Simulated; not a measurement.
An input for a plane-wave PAW code:

```yaml
crystal:
  lattice:
    - [7.8322358071, 0.0, 0.0]
    - [0.0, 4.0415350412, 0.0]
    - [0.0, 0.0, 5.849832544]
  atoms:
    - { symbol: Pa, position: [0.8255040605, 0.25, 0.1226201939] }
    - { symbol: Pa, position: [0.3255040605, 0.25, 0.3773798061] }
    - { symbol: Pa, position: [0.1744959395, 0.75, 0.8773798061] }
    - { symbol: Pa, position: [0.6744959395, 0.75, 0.6226201939] }
    - { symbol: Si, position: [-0.0396273922, 0.25, 0.6278243328] }
    - { symbol: Si, position: [0.4603726078, 0.25, 0.8721756672] }
    - { symbol: Si, position: [1.0396273922, 0.75, 0.3721756672] }
    - { symbol: Si, position: [0.5396273922, 0.75, 0.1278243328] }
basis:
  ecutwfc: 420
  ecutrho_ratio: 4
kpoints:
  mp_grid: { grid: [4, 6, 4] }
hamiltonian:
  xc: pbe
  hubbard: { sites: [{ species: Pa, l: f, u_eff: 3.0 }] }
scf:
  occupations: { method: gaussian, width: 0.05 }
output:
  forces: true
  stress: true
  eigenvalues: true
  populations: true
  hubbard: { sites: [{ species: Pa, l: f }] }
```

The cell came from substitution into a structure type; whether the compound takes it is for experiment to say.

**Question.** Predict the main results.

**Answer.** Pressure -8.0 GPa, gap on the mesh zero (metallic), largest force component 0.208 eV/Å (PBE+U, scalar-relativistic).

The output:

```
Si: projections on atomic orbitals take those of the free atom [Ne] 3s2 3p2, of charge +0.00 (hamiltonian.pseudopotentials.projection_atoms); the dataset's partial waves leave at most 6.1e-8 of an orbital's norm unspanned inside its sphere
band count auto-derived: 69, from the close of a first SCF at 42 (N_el = 68.0; filled up to band 34; 42 by the electrons, moments and atoms)
Pseudopotentials: kind: paw
Pseudopotential: Pa, paw, valence charge 13, recommended cutoff 420 eV (normal), Pa.paw
Pseudopotential: Si, paw, valence charge 4, recommended cutoff 420 eV (normal), Si.paw
Crystal: 8 atoms, lattice volume = 185.172 Å³
Basis set: ecut = 420 eV, 3617 PW (Γ), exchange–correlation on 108×60×80 points (8 copies of the dense FFT grid, shifted against one another)
Bands: 42, of which v1, the nominal top of the filled ones, is band 34 counted from 1 (33 counted from 0)
Symmetry: 8 space group operations
Space group: Pnma (ITA 62), of the structure as read, at distance tolerance 5.7e-5 Å
k-points: 36 of 96
Initial density: superposition of atomic densities (chi_scale 0.1, normalization cell, long waves of neutral atoms under a Hubbard term (reshape's long-wave potential 0.00 eV rms, cloud 3.11 Å wide))
Initial wavefunctions: pseudopotential atomic-orbital guess
Functional: x = pbe(κ = 0.804, μ = 0.21951), c = pbe(β = 0.06672)
```

SCF trace (energy estimate counted from the last row; the run made several SCF loops, for ionic steps, more bands or searches for a lower state, numbered loop.iteration):
```tsv
iteration	ΔE (eV)	density residual (eV)
1.1	-4.567	1.73e1
1.2	-0.606	2.66e0
1.3	4.8e-03	5.86e-1
1.4	-0.032	1.41e-1
1.5	-0.009	4.93e-2
1.6	2.6e-04	3.75e-4
1.7	1.0e-05	1.34e-4
1.8	3.0e-06	5.67e-7
1.9	0.000	3.10e-7
1.10	0.000	4.70e-8
2.1	0.000	4.29e-8
2.2	0.000	2.08e-9
2.3	0.000	1.16e-9
```

```
SCF 2 converged in 3 iterations: F = -57130.682518 eV  dr2 = 1.16e-9
SCF converged after 13 iterations (10 of them on 42 bands)
Free energy (F): -57130.682518 eV
E sigma→0 (E₀):  -57130.674238 eV
Entropy (-TS):   -0.016560 eV (-2.070 meV/atom)
Fermi energy:    14.066401 eV
--- Forces (eV/Å), atoms counted from 1 ---
  atom   1  Pa    -0.20771385     0.00000000     0.15978352
  atom   2  Pa    -0.20771385     0.00000000    -0.15978352
  atom   3  Pa     0.20771385     0.00000000    -0.15978352
  atom   4  Pa     0.20771385     0.00000000     0.15978352
  atom   5  Si    -0.12509719     0.00000000     0.02088665
  atom   6  Si    -0.12509719     0.00000000    -0.02088665
  atom   7  Si     0.12509719     0.00000000    -0.02088665
  atom   8  Si     0.12509719     0.00000000     0.02088665
--- Stress (GPa, compression-positive) ---
       -9.100257       0.000000       0.000000
        0.000000      -6.715787       0.000000
        0.000000       0.000000      -8.076051
  P = ⅓ Tr σ = -7.9640 GPa (-79.640 kbar)
--- Löwdin populations: 8 sites ---
  site symbol       q [e]
     0     Pa     13.1447
     1     Pa     13.1447
     2     Pa     13.1447
     3     Pa     13.1447
     4     Si      3.7883
     5     Si      3.7883
     6     Si      3.7883
     7     Si      3.7883
--- Occupation matrices: 4 shells (run DFT+U table (all-electron-ortho-atomic); ε = 4.36e-3) ---
  Pa0 f_5F -      Tr n = 0.5851  λ = 0.045 0.052 0.061 0.087 0.087 0.094 0.159
  Pa1 f_5F -      Tr n = 0.5851  λ = 0.045 0.052 0.061 0.087 0.087 0.094 0.159
  Pa2 f_5F -      Tr n = 0.5851  λ = 0.045 0.052 0.061 0.087 0.087 0.094 0.159
  Pa3 f_5F -      Tr n = 0.5851  λ = 0.045 0.052 0.061 0.087 0.087 0.094 0.159
```

For elements this heavy, spin–orbit coupling would shift levels and gaps; it isn't included here. Spin polarisation wasn't allowed in this run, so with an open shell this may not be the ground state. A U this large suits oxides and halides; in a less ionic compound it may overlocalise the f shell and swell the cell.

Timing: the PBE+U single point behind this (8 atoms in its input) took 45 s of wall time on 4 threads (processor not recorded). The program was a development build.
